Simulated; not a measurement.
**BP: reading a single point**

```yaml
crystal:
  lattice:
    - [0.00000, 2.33271, 2.33271]
    - [2.33271, 0.00000, 2.33271]
    - [2.33271, 2.33271, 0.00000]
  atoms:
    - { symbol: P, position: [0.50000, 0.50000, 0.50000] }
    - { symbol: B, position: [0.00000, 0.00000, 0.00000] }
```

Single point with r2SCAN, no spin polarisation. Cutoff 500 eV, PAW datasets, 12×12×12 Γ-centred k mesh, fermi-dirac filling (width 0.0865 eV).

**Question.** Give the Bader charges.

**Answer.** Bader charges in e: B +0.08, P -0.08. In the mean B gives up most and P takes most.

**Question.** Metal or insulator?

**Answer.** It is a metal, with about 0.79 states/eV a cell as the mean within 0.25 eV of the Fermi level, mostly P p (44 %) and B p (36 %).

**Question.** Is it stable against the elements?

**Answer.** 0.96 eV an atom against the elements' usual phases (free molecules for gases, crystals otherwise, with no correction for O₂ or N₂), so at this geometry it isn't bound against them. Relaxing would lower it.

**Question.** What does the stress say?

**Answer.** The pressure is -23.6 GPa (compression positive), so with the atoms held at these fractions the cell would first shrink.

Origin: a known structure type with other elements, at an estimated volume, so it need not be a known compound. Caveats: atoms or cell far from equilibrium.

The run behind this (2 atoms in its input) needed 17 s on one thread (processor not recorded). The program was a development build.
